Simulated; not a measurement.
# MnBr2 (Fm-3m): settings compared, part 2 of 2

The steps go on from the part before.

### Step 3. Single point, PBEsol+U, collinear spin, ferrimagnetic start (another cell of the same crystal, with 6 atoms)

Contents of input.yaml:

```yaml
crystal:
  lattice:
    - [3.34348178, 3.34348178, 6.68696356]
    - [3.34348178, -3.34348178, 0.0]
    - [3.34348178, 3.34348178, 0.0]
  atoms:
    - { symbol: Mn, position: [0.0, 0.0, 0.0], spin: 4.0 }
    - { symbol: Mn, position: [0.5, 0.5, 0.0], spin: -2.0 }
    - { symbol: Br, position: [0.25, 0.0, 0.25] }
    - { symbol: Br, position: [0.75, 0.5, 0.25] }
    - { symbol: Br, position: [0.75, 0.0, 0.75] }
    - { symbol: Br, position: [0.25, 0.5, 0.75] }
hamiltonian:
  xc: pbesol
  pseudopotentials: { kind: paw }
  hubbard: { sites: [{ species: Mn, l: d, u_eff: 4.0 }] }
magnetization:
  spin_polarized: true
kpoints:
  mp_grid: { grid: [5, 5, 5] }
scf:
  occupations: { method: gaussian, width: 0.05 }
output:
  forces: true
  stress: true
  eigenvalues: true
```

Potentials or basis: built-in PAW.

Launch:

```console
$ dft run input.yaml --threads 2 --pin off --max-ram 5632MiB --backend cpu --events-out ev --progress --plain --runs-dir out
```

Output:

```text
Warning: RAYON_NUM_THREADS=2 ignored (pool sized by the plan → 2); use --threads N
Mn: projections on atomic orbitals take those of the free atom [Ne] 3s2 3p6 3d5 4s2, of charge +0.00 (hamiltonian.pseudopotentials.projection_atoms); the dataset's partial waves leave at most 9.0e-7 of an orbital's norm unspanned inside its sphere
Br: projections on atomic orbitals take those of the free atom [Ar 3d10] 4s2 4p5, of charge +0.00 (hamiltonian.pseudopotentials.projection_atoms); the dataset's partial waves leave at most 2.8e-6 of an orbital's norm unspanned inside its sphere
Engine: dft, aarch64-unknown-linux-gnu
Pseudopotentials: kind: paw
Pseudopotential: Mn, paw, valence charge 15, recommended cutoff 420 eV (normal), Mn.paw
Pseudopotential: Br, paw, valence charge 7, recommended cutoff 420 eV (normal), Br.paw
Functional definition: PBEsol
  exchange = pbesol_x
  correlation = pbesol_c
Crystal: 6 atoms, lattice volume = 149.505 Å³
Basis set: ecut = 420 eV, 2887 PW (Γ), exchange–correlation on 120×64×64 points (8 copies of the dense FFT grid, shifted against one another)
Bands: 39, of which v1, the nominal top of the filled ones, is band 29 counted from 1 (28 counted from 0)
Symmetry: 16 space group operations
Space group: P4/mmm (ITA 123), of the structure as read, at distance tolerance 5.3e-5 Å
Magnetic group: BNS 123.339 (UNI 999), of the structure as read, at distance tolerance 5.3e-5 Å
k-points: 18 of 125
Non-local potential: Mn, projectors of the file, l = 0: 3, l = 1: 2, l = 2: 3, l = 3: 1
Non-local potential: Br, projectors of the file, l = 0: 2, l = 1: 2, l = 2: 2
PAW form: soft (Blöchl's): semilocal exchange-correlation on the pseudo side does not see the compensation charge
PAW frozen core: Mn, regenerated for the run's functional, and the local potential with it (the file was generated under x = pbe(κ = 0.804, μ = 0.2195149727645171), c = pbe(β = 0.06672455060314922))
PAW frozen core: Br, regenerated for the run's functional, and the local potential with it (the file was generated under x = pbe(κ = 0.804, μ = 0.2195149727645171), c = pbe(β = 0.06672455060314922))
PAW one-centre angular grid: Mn, 590 points (default); XC on 64 Gauss nodes
PAW one-centre angular grid: Br, 110 points (default); XC on 64 Gauss nodes
Initial density: superposition of atomic densities (chi_scale 0.1, normalization cell, long waves kept (reshape's long-wave potential 0.00 eV rms))
Starting moments: Σ|m| = 6 μB on 2 of 6 sites
Initial wavefunctions: pseudopotential atomic-orbital guess
Functional: x = pbesol(κ = 0.804, μ = 0.12345679012345678), c = pbesol(β = 0.046)
SCF iter   1: F=—  HF=-18702.760528 eV  |F-HF|=—  |Δ(HF+E_count)|=         —  Δρ=2.44e-1 (↑2.29e-1 ↓2.44e-1)  dr2=3.64e2  dr2_m=1.15e1  M=1.136 μB ∫|m|=1.649 μB  β_m=0.30  ethr=3.10e-3  ⟨swp⟩=7.4  Hψ=5981  notcnv=0  defer=1
preconditioner: auto → Kerker (q_TF=auto, 2.330 Å⁻¹)  [metal: Δε(μ)=0.028 eV  Ē_g=8.483 eV  σ=0.050 eV  W_gap=0.30  n_scr=36 (ndim 8)  ℏωp=19.7 eV  f_vac=0.039  D(μ)=5.43/eV (n_scr^D=36)]
spin=Collinear: Kerker preconditioning applied to the charge; magnetization (m = ρ↑ − ρ↓) channel mixes plain (no charge-response kernel on spin).
SCF iter   2: F=—  HF=-18685.428283 eV  |F-HF|=—  |Δ(HF+E_count)|=    1.73e1  Δρ=1.34e-1 (↑1.34e-1 ↓7.92e-2)  dr2=3.22e1  dr2_m=6.54e0  M=0.359 μB ∫|m|=8.993 μB  β_m=1.00  ethr=3.10e-3  ⟨swp⟩=5.1  Hψ=3874  notcnv=0  defer=104
SCF iter   3: F=—  HF=-18681.509782 eV  |F-HF|=—  |Δ(HF+E_count)|=    3.92e0  Δρ=5.82e-2 (↑5.82e-2 ↓3.47e-2)  dr2=6.75e0  dr2_m=1.08e0  M=0.000 μB ∫|m|=9.758 μB  β_m=1.00  ethr=3.10e-3  ⟨swp⟩=3.8  Hψ=3425  notcnv=0  defer=88
SCF iter   4: F=—  HF=-18681.464731 eV  |F-HF|=—  |Δ(HF+E_count)|=   4.51e-2  Δρ=2.16e-2 (↑2.16e-2 ↓1.75e-2)  dr2=1.68e0  dr2_m=1.25e-1  M=0.000 μB ∫|m|=9.802 μB  β_m=0.30  ethr=3.10e-3  ⟨swp⟩=3.1  Hψ=3055  notcnv=0  defer=97
Mixer restart at iter 4: flushing history
spin-set hold released at iteration 4 (site moments contracting): the magnetisation degrees of freedom join the quasi-Newton model from the next iteration; the mixer history was flushed
SCF iter   5: F=—  HF=-18682.830452 eV  |F-HF|=—  |Δ(HF+E_count)|=    1.37e0  Δρ=1.49e-2 (↑1.49e-2 ↓1.25e-2)  dr2=5.60e-1  dr2_m=1.65e-1  M=0.000 μB ∫|m|=9.805 μB  β_m=0.65  ethr=2.90e-3  ⟨swp⟩=2.0  Hψ=2403  notcnv=0  defer=98
SCF iter   6: F=—  HF=-18684.425884 eV  |F-HF|=—  |Δ(HF+E_count)|=    1.60e0  Δρ=5.43e-3 (↑5.43e-3 ↓4.04e-3)  dr2=1.30e-1  dr2_m=1.72e-3  M=0.000 μB ∫|m|=9.836 μB  β_m=0.63  ethr=9.66e-4  ⟨swp⟩=3.0  Hψ=2937  notcnv=0  defer=91
SCF iter   7: F=—  HF=-18684.400875 eV  |F-HF|=—  |Δ(HF+E_count)|=   2.50e-2  Δρ=1.30e-3 (↑1.25e-3 ↓1.30e-3)  dr2=1.02e-2  dr2_m=8.71e-4  M=0.000 μB ∫|m|=9.831 μB  β_m=0.81  ethr=2.24e-4  ⟨swp⟩=3.0  Hψ=2747  notcnv=0  defer=91
SCF iter   8: F=—  HF=-18684.405637 eV  |F-HF|=—  |Δ(HF+E_count)|=   4.76e-3  Δρ=4.33e-4 (↑4.33e-4 ↓3.75e-4)  dr2=1.58e-3  dr2_m=3.28e-5  M=0.000 μB ∫|m|=9.825 μB  β_m=0.91  ethr=1.76e-5  ⟨swp⟩=2.2  Hψ=2316  notcnv=0  defer=91
SCF iter   9: F=—  HF=-18684.407154 eV  |F-HF|=—  |Δ(HF+E_count)|=   1.52e-3  Δρ=2.90e-4 (↑2.90e-4 ↓2.51e-4)  dr2=5.67e-4  dr2_m=1.16e-5  M=0.000 μB ∫|m|=9.825 μB  β_m=0.92  ethr=2.73e-6  ⟨swp⟩=2.0  Hψ=2187  notcnv=0  defer=91
SCF iter  10: F=—  HF=-18684.407802 eV  |F-HF|=—  |Δ(HF+E_count)|=   6.49e-4  Δρ=1.49e-4 (↑1.46e-4 ↓1.49e-4)  dr2=1.39e-4  dr2_m=5.20e-6  M=0.000 μB ∫|m|=9.825 μB  β_m=0.94  ethr=9.78e-7  ⟨swp⟩=2.0  Hψ=2509  notcnv=0  defer=91
SCF iter  11: F=—  HF=-18684.407973 eV  |F-HF|=—  |Δ(HF+E_count)|=   1.70e-4  Δρ=6.58e-5 (↑6.58e-5 ↓5.34e-5)  dr2=2.84e-5  dr2_m=2.39e-7  M=0.000 μB ∫|m|=9.826 μB  β_m=0.97  ethr=2.39e-7  ⟨swp⟩=2.0  Hψ=2134  notcnv=0  defer=91
SCF iter  12: F=—  HF=-18684.408030 eV  |F-HF|=—  |Δ(HF+E_count)|=   5.70e-5  Δρ=1.85e-5 (↑1.44e-5 ↓1.85e-5)  dr2=1.88e-6  dr2_m=4.87e-8  M=0.000 μB ∫|m|=9.826 μB  β_m=0.98  ethr=4.90e-8  ⟨swp⟩=2.0  Hψ=2204  notcnv=0  defer=91
iter 13 met the thresholds in force, and the SCF goes on: an eigenvalue changes by 1.55 meV, over its tolerance of 0.50 meV (output.eigenvalues, Limitations)
SCF iter  13: F=-18684.408031 eV  HF=-18684.408031 eV  |F-HF|=4.58e-8  |Δ(HF+E_count)|=   1.12e-6  Δρ=4.03e-6 (↑2.62e-6 ↓4.03e-6)  dr2=8.67e-8  dr2_m=5.67e-9  M=0.000 μB ∫|m|=9.826 μB  β_m=0.99  ethr=1.72e-10  ⟨swp⟩=11.4  Hψ=7894  notcnv=0
SCF iter  14: F=-18684.408031 eV  HF=-18684.408031 eV  |F-HF|=4.55e-9  |Δ(HF+E_count)|=   1.13e-8  Δρ=1.02e-6 (↑1.02e-6 ↓7.59e-7)  dr2=8.88e-9  dr2_m=1.61e-10  M=0.000 μB ∫|m|=9.826 μB  ethr=1.50e-10  ⟨swp⟩=2.7  Hψ=4498  notcnv=0
SCF 1 converged in 14 iterations: F = -18684.408031 eV  dr2 = 8.88e-9
SCF converged after 14 iterations
an eigenvalue changed by more than its tolerance at an iteration that met the thresholds in force, so the SCF went on 1 time: the last check found none over its tolerance
Magnetization: 0.0000 μB (29.0000 up, 29.0000 down)
Absolute magnetization: 9.8245 μB (∫|ρ↑−ρ↓|, with the PAW one-centre terms)
Spin contamination: 5.0112 ħ² per cell (⟨S²⟩ above its minimum at these occupations)
Per-site moments (μB) at R_I (Å): [(4.6605578863297215, 1.1944103154102954), (-4.66055317168724, 1.1944103154102956), (-1.2165375118391642e-6, 1.1944103154102956), (-1.2165375129811954e-6, 1.1944103154102956), (-1.2165375124283876e-6, 1.1944103154102954), (-1.2165375124658222e-6, 1.1944103154102956)]
Free energy (F): -18684.408031 eV
Harris-Foulkes:  -18684.408031 eV  (|F-HF|=4.55e-9)
Internal energy: -18684.408031 eV  (E = F + TS)
E sigma→0 (E₀):  -18684.408031 eV
Fermi energy:    6.575770 eV
--- Per-component energies (eV) ---
  E_band       = -786.884175
  E_kinetic    = 1128.253559
  E_local      = -6335.355350  (includes V_loc(G=0)·N_el)
  E_nonlocal   = 794.969357
  E_hartree    = 2502.666691
  E_xc         = -1263.619672
  E_vxc        = -694.534538  (∫ρ·V_xc dr)
  E_hubbard    = 0.869715  (on-site DFT+U / exact-exchange correction)
  E_vhub       = -19.124859  (the Hubbard potential's part of the band-sum identity)
  E_paw        = -11368.662768  (= ΣΔE_a)
  E_vpaw       = -666.429583  (= ΣTr[D̂ρ^β])
  E_aug_tail   = -0.000020  (compensation charges beyond the density's cutoff)
  E_ewald      = -4144.237925
  E_core_change = 0.708382  (= ΣΔE_core)
  E_smearing   = -0.000000  (= −TS)
  E_closure    = 0.000000  (closes the sum)
  Σ components = -18684.408031   (vs F -18684.408031, Δ=0.00e0)
--- Forces (eV/Å), atoms counted from 1 ---
  atom   1  Mn    -0.00000000    -0.00000000     0.00000000
  atom   2  Mn     0.00000000    -0.00000000    -0.00000000
  atom   3  Br     0.00000000    -0.00000000     0.00000151
  atom   4  Br     0.00000000     0.00000000    -0.00000151
  atom   5  Br     0.00000000    -0.00000000    -0.00000151
  atom   6  Br    -0.00000000    -0.00000000     0.00000151
  max |Σ_I F_I| component: 6.51e-19 eV/Å
--- Stress (GPa, compression-positive) ---
        0.988851      -0.000000       0.000000
       -0.000000       0.988851       0.000000
       -0.000000      -0.000000       1.032739
  P = ⅓ Tr σ = 1.0035 GPa (10.035 kbar)
--- Band table (eV; the first three rows and the last of 36) ---
  k-point 0 ↑: bands = ["-76.0710", "-71.0911", "-44.9277", "-44.9263", "-44.9263", "-40.0252", "-40.0242", "-40.0242", "-9.3776", "-8.6987", "-8.1716", "-7.5881", "0.0677", "0.1950", "0.1950", "0.3494", "0.7188", "1.0650", "1.6749", "1.6749", "3.0228", "3.0228", "3.1580", "4.6859", "4.6882", "4.6882", "5.4431", "5.4431", "5.7673", "7.3842", "8.3074", "8.9509", "9.2631", "9.4238", "9.4238", "9.6546", "10.3449", "10.4276", "10.4276"]
  k-point 1 ↑: bands = ["-76.0710", "-71.0911", "-44.9277", "-44.9263", "-44.9263", "-40.0252", "-40.0242", "-40.0242", "-9.2098", "-8.6798", "-8.2373", "-7.7741", "0.2139", "0.2885", "0.3452", "0.4359", "0.6711", "1.1449", "1.9273", "1.9898", "2.7594", "3.0326", "3.0958", "3.8553", "4.3295", "4.3346", "4.7904", "5.0521", "5.2975", "8.3449", "8.9803", "9.0125", "9.1313", "9.2502", "9.3495", "9.9480", "10.9299", "11.0893", "11.1374"]
  k-point 2 ↑: bands = ["-76.0710", "-71.0911", "-44.9277", "-44.9264", "-44.9263", "-40.0252", "-40.0243", "-40.0242", "-8.7740", "-8.5892", "-8.4047", "-8.2305", "0.2561", "0.3369", "0.5772", "0.6140", "0.6988", "1.8242", "2.3051", "2.6355", "2.7447", "3.1003", "3.1222", "3.1356", "3.4253", "3.6317", "3.8114", "4.2060", "4.2413", "8.8815", "9.0392", "9.1436", "9.3057", "9.4189", "9.7073", "10.8802", "12.4121", "12.5126", "12.5433"]
  k-point 17 ↓: bands = ["-76.0711", "-71.0909", "-44.9277", "-44.9265", "-44.9265", "-40.0251", "-40.0242", "-40.0242", "-8.7735", "-8.6536", "-8.2277", "-8.1217", "0.1344", "0.2705", "0.4911", "0.6218", "0.7160", "0.8669", "1.3594", "1.6389", "1.8089", "1.8307", "1.9780", "4.7275", "5.2094", "5.2929", "5.4299", "5.5492", "5.7325", "7.7392", "8.7096", "9.0898", "9.1894", "9.1906", "9.6799", "9.7732", "11.0314", "11.8692", "13.3522"]
Occupation matrices written to <dir>
```

Run time: 16 s. Hardware: 2 threads of Arm Neoverse V1, shared host; peak memory 0.57 GiB.

Results:

```
Free energy            : -18684.4080 eV
Pressure               : 1.0 GPa
Band gap on the k mesh : 1.62 eV
Net moment             : 0.00 μB per cell
Absolute moment        : 9.82 μB per cell
Site moments           : Mn +4.66, -4.66; Br -0.00 μB
```

Levels at points of the mesh, in eV from the valence-band top:
Spin up:
```csv
k point,band 25,band 26,band 27,band 28,band 29,band 30,band 31,band 32,band 33,band 34
"(0.00, 0.00, 0.00)",-1.08,-1.08,-0.32,-0.32,0.00,1.62,2.54,3.18,3.50,3.66
```
Spin down:
| k point | band 26 | band 27 | band 28 | band 29 | band 30 | band 31 | band 32 | band 33 |
| --- | --- | --- | --- | --- | --- | --- | --- | --- |
| (0.00, 0.00, 0.00) | -1.08 | -0.32 | -0.32 | 0.00 | 1.62 | 2.54 | 3.18 | 3.50 |

Eigenvalues of the final occupation matrices:
```
  site  spin  trace               eigenvalues
site 1     1   4.99  1.00 1.00 1.00 1.00 1.00
site 1     2   0.22  0.01 0.01 0.07 0.07 0.07
site 2     1   0.22  0.01 0.01 0.07 0.07 0.07
site 2     2   4.99  1.00 1.00 1.00 1.00 1.00
```

Caveat: the magnetic or orbital state may not be the lowest; odd divisions of the mesh miss points on the zone boundary, where band edges often lie, so the gap on the mesh can be too wide; the PAW data sets come from PBE, with cores solved anew for the run's functional, which leaves a small shift of forces and pressure. A k mesh can miss the band edges.

### Step 4. Single point, r2SCAN+U, collinear spin, antiferromagnetic start (another cell of the same crystal, with 6 atoms)

Contents of input.yaml:

```yaml
crystal:
  lattice:
    - [6.68696356, 3.34348178, 3.34348178]
    - [3.34348178, 6.68696356, 3.34348178]
    - [3.34348178, 3.34348178, 6.68696356]
  atoms:
    - { symbol: Mn, position: [0.0, 0.0, 0.0], spin: 4.0 }
    - { symbol: Mn, position: [0.5, 0.5, 0.5], spin: -4.0 }
    - { symbol: Br, position: [0.125, 0.125, 0.125] }
    - { symbol: Br, position: [0.625, 0.625, 0.625] }
    - { symbol: Br, position: [0.375, 0.375, 0.375] }
    - { symbol: Br, position: [0.875, 0.875, 0.875] }
hamiltonian:
  xc: r2scan
  pseudopotentials: { kind: paw }
  hubbard: { sites: [{ species: Mn, l: d, u_eff: 5.0 }] }
magnetization:
  spin_polarized: true
kpoints:
  mp_grid: { grid: [5, 5, 5] }
scf:
  occupations: { method: gaussian, width: 0.05 }
output:
  forces: true
  stress: true
  eigenvalues: true
```

Launch:

```console
$ dft run input.yaml --threads 2 --pin off --max-ram 5632MiB --backend cpu --events-out ev --progress --plain --runs-dir out
```

Wall time 21 s (2 threads of Arm Neoverse V1, shared host); peak memory 0.97 GiB.

Results (log left out):

```yaml
Free_energy: -18983.5248 eV
Pressure: 3.7 GPa
Band_gap_on_the_k_mesh: 2.67 eV
Net_moment: 0.00 μB per cell
Absolute_moment: 9.95 μB per cell
Site_moments: Mn +4.75, -4.75; Br -0.01, +0.01 μB
```

Levels at points of the mesh, in eV from the valence-band top:
Spin up:
| k point | band 26 | band 27 | band 28 | band 29 | band 30 | band 31 | band 32 | band 33 |
| --- | --- | --- | --- | --- | --- | --- | --- | --- |
| (0.00, 0.00, 0.00) | -1.84 | -1.02 | -1.02 | -1.02 | 2.67 | 4.68 | 4.68 | 5.10 |
Spin down:
```
           k point  band 25  band 26  band 27  band 28  band 29  band 30  band 31  band 32  band 33  band 34
(0.00, 0.00, 0.00)    -1.84    -1.84    -1.02    -1.02    -1.02     2.67     4.68     4.68     5.10     5.32
```

Eigenvalues of the final occupation matrices:
```
  site  spin  trace               eigenvalues
site 1     1   4.99  1.00 1.00 1.00 1.00 1.00
site 1     2   0.16  0.01 0.01 0.05 0.05 0.05
site 2     1   0.16  0.01 0.01 0.05 0.05 0.05
site 2     2   4.99  1.00 1.00 1.00 1.00 1.00
```

Caveat: the magnetic or orbital state may not be the lowest; odd divisions of the mesh miss points on the zone boundary, where band edges often lie, so the gap on the mesh can be too wide; the PAW data sets come from PBE, with cores solved anew for the run's functional, which leaves a small shift of forces and pressure. The state reached can hang on the start; a lower one may exist.

### Step 5. Single point, PBEsol+U, collinear spin, antiferromagnetic start (another cell of the same crystal, with 6 atoms)

input.yaml: that of step 4 with these lines changed.

```diff
@@ -13,5 +13,5 @@
 hamiltonian:
-  xc: r2scan
+  xc: pbesol
   pseudopotentials: { kind: paw }
-  hubbard: { sites: [{ species: Mn, l: d, u_eff: 5.0 }] }
+  hubbard: { sites: [{ species: Mn, l: d, u_eff: 4.0 }] }
 magnetization:
@@ -26 +26,5 @@
   eigenvalues: true
+  write_density: true
+  write_potential: true
+  elf: true
+  volumetric_format: npy
```

Launch:

```console
$ dft run input.yaml --threads 2 --pin off --max-ram 5632MiB --backend cpu --events-out ev --progress --plain --runs-dir out
```

Wall time 9.7 s (2 threads of Arm Neoverse V1, shared host); peak memory 0.57 GiB.

Results (log left out):

* Free energy: -18684.4128 eV
* Pressure: 1.0 GPa
* Band gap on the k mesh: 1.93 eV
* Net moment: 0.00 μB per cell
* Absolute moment: 9.85 μB per cell
* Site moments: Mn +4.66, -4.66; Br -0.02, +0.02 μB

Levels at points of the mesh, in eV from the valence-band top:
Spin up:
```tsv
k point	band 25	band 26	band 27	band 28	band 29	band 30	band 31	band 32	band 33	band 34
(0.00, 0.00, 0.00)	-1.67	-1.67	-1.00	-1.00	-1.00	1.93	3.24	3.24	3.57	3.82
```
Spin down:
| k point | band 27 | band 28 | band 29 | band 30 | band 31 | band 32 |
| --- | --- | --- | --- | --- | --- | --- |
| (0.00, 0.00, 0.00) | -1.00 | -1.00 | -1.00 | 1.93 | 3.24 | 3.24 |

Eigenvalues of the final occupation matrices:
```tsv
site	spin	trace	eigenvalues
site 1	1	4.99	1.00 1.00 1.00 1.00 1.00
site 1	2	0.22	0.01 0.01 0.07 0.07 0.07
site 2	1	0.22	0.01 0.01 0.07 0.07 0.07
site 2	2	4.99	1.00 1.00 1.00 1.00 1.00
```

Caveat: the magnetic or orbital state may not be the lowest; odd divisions of the mesh miss points on the zone boundary, where band edges often lie, so the gap on the mesh can be too wide; the PAW data sets come from PBE, with cores solved anew for the run's functional, which leaves a small shift of forces and pressure. A k mesh can miss the band edges.

### Step 6. Summary

| level | spin | U | cutoff (eV) | gap on the mesh (eV) | pressure (GPa) | moment (μB) |
| --- | --- | --- | --- | --- | --- | --- |
| r2SCAN+U | collinear, antiferromagnetic start | Mn d U = 2 eV | 500 | 2.27 | 2.6 | 0.00 |
| PBEsol+U | collinear, ferrimagnetic start | Mn d U = 4 eV | 420 | 1.62 | 1.0 | 0.00 |
| r2SCAN+U | collinear, antiferromagnetic start | Mn d U = 5 eV | 500 | 2.67 | 3.7 | 0.00 |
| PBEsol+U | collinear, antiferromagnetic start | Mn d U = 4 eV | 420 | 1.93 | 1.0 | 0.00 |

Alike in all rows: task single point; potentials or basis built-in PAW; cell another cell of the same crystal, with 6 atoms; k mesh 5 × 5 × 5; smearing gaussian 0.05 eV.

Caveats: the magnetic or orbital state may not be the lowest; odd divisions of the mesh miss points on the zone boundary, where band edges often lie, so the gap on the mesh can be too wide; the PAW data sets come from PBE, with cores solved anew for the run's functional, which leaves a small shift of forces and pressure.

Total energies depend on the potentials used, so only differences within one code and one set of settings carry meaning.
